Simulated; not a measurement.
Computed with an electronic-structure code, DFT PBE, scalar-relativistic, plane waves, PAW. Settings: cutoff 420 eV, Γ-centred meshes spaced at most about 0.3 Å⁻¹, and about 0.25 Å⁻¹ or finer for metals (2π included), Gaussian smearing. No spin polarisation.

These are static total energies at zero pressure.

Question: Which of these relaxed structures of Mg2TiN2 is the lowest in energy?
A.

```
Mg Ti N
1.0
     3.05223    0.00000    0.00000
    -1.52612    2.64331    0.00000
     0.00000    0.00000    7.58922
Mg Ti N
2 1 2
Cartesian
  1.5261 0.8811 5.1558
  0.0000 1.7622 2.4334
  0.0000 0.0000 0.0000
  0.0000 1.7622 6.4003
  1.5261 0.8811 1.1889
```

B.

```
Mg Ti N
1.0
     4.01362    0.00000    0.00000
     0.00000    4.01362    0.00000
     0.00000    0.00000    5.55196
Mg Ti N
2 1 2
Direct
  0.00000 0.00000 0.47103
  0.50000 0.50000 0.86718
  0.50000 0.50000 0.39119
  0.50000 0.00000 0.46951
  0.00000 0.50000 0.46951
```

Answer: A. The other, B, lies 0.61 eV/atom higher. Forms: A P-3m1; B P4mm. Counting N atoms around Mg and Ti (those within 1.25 times the shortest such distance or 1.15 times the sum of covalent radii; the shortest distance is added where it is long for a bond; a slash parts the counts of unlike sites): A has Mg 3, Ti 6; B has Mg 4/4 from 3.0 Å, Ti 4. Both come from invented guesses.

Cells relaxed within their symmetry can be saddle points. Some structure types and database cells were kept out of the candidates from the start, so a known form may be missing.
